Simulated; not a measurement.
**YbN (rocksalt): a single-point run**

Wanted: a converged single-point run for YbN (rocksalt), and a check of what comes out. The structure is shown as the input types it.

Computed with an electronic-structure code (DFT PBE, scalar-relativistic, plane waves, PAW, unless a step's input says otherwise).

3 further runs of the same task are left out: 1 that didn't finish, 2 set aside as unsound or not needed.

### Step 1. The starting structure

It takes space group Fm-3m (No. 225, cubic). Conventional cell: a = 4.799 Å, b = 4.799 Å, c = 4.799 Å, α = 90.00°, β = 90.00°, γ = 90.00°. Yb (site symmetry m-3m) has 6 N at 2.40 Å as nearest neighbours. Around N (site symmetry m-3m) lie 6 Yb at 2.40 Å.

Coordinates:

```
CELL_PARAMETERS angstrom
0.00000 2.39944 2.39944
2.39944 0.00000 2.39944
2.39944 2.39944 0.00000
ATOMIC_POSITIONS crystal
Yb 0.50000 0.50000 0.50000
N 0.00000 0.00000 0.00000
```

### Step 2. The calculation

Input file input.yaml:

```yaml
crystal:
  lattice:
    - [0.0, 2.3994400087, 2.3994400087]
    - [2.3994400087, 0.0, 2.3994400087]
    - [2.3994400087, 2.3994400087, 0.0]
  atoms:
    - { symbol: Yb, position: [0.5, 0.5, 0.5], spin: 1.0 }
    - { symbol: "N", position: [0.0, 0.0, 0.0] }
basis:
  ecutwfc: "80 eV"
  ecutrho_ratio: 4
kpoints:
  mp_grid: { grid: [12, 12, 12] }
hamiltonian:
  xc: pbe
scf:
  occupations: { method: gaussian, width: 0.05 }
  max_iter: 75
output:
  forces: true
  stress: true
magnetization:
  spin_polarized: true
```

Run with:

```console
dft run input.yaml --threads 2 --pin off --max-ram 2662MiB --backend cpu --events-out ev --progress --plain --runs-dir out
```

**Question.** How will this run end, and is anything wrong with its input?

The run converged and reported no error, with warnings (cutoff below recommended, given moment on shells, seeded moment not kept). It gives a pressure of -3964 GPa, which is large.

Look at the input: basis.ecutwfc is 80 eV. The cutoff lies far under what these potentials need. The potentials' recommended cutoff is 420 eV.

The test: set basis.ecutwfc to 420.

Time and hardware: of two timed runs behind this (inputs of 2 atoms), the shorter took 2.7 s of wall time and the longer 4.3 s, on 2 threads of Arm Neoverse V2. Of these: PBE single point, 4.3 s. The hosts were shared, so the times are rough. The program was a development build.
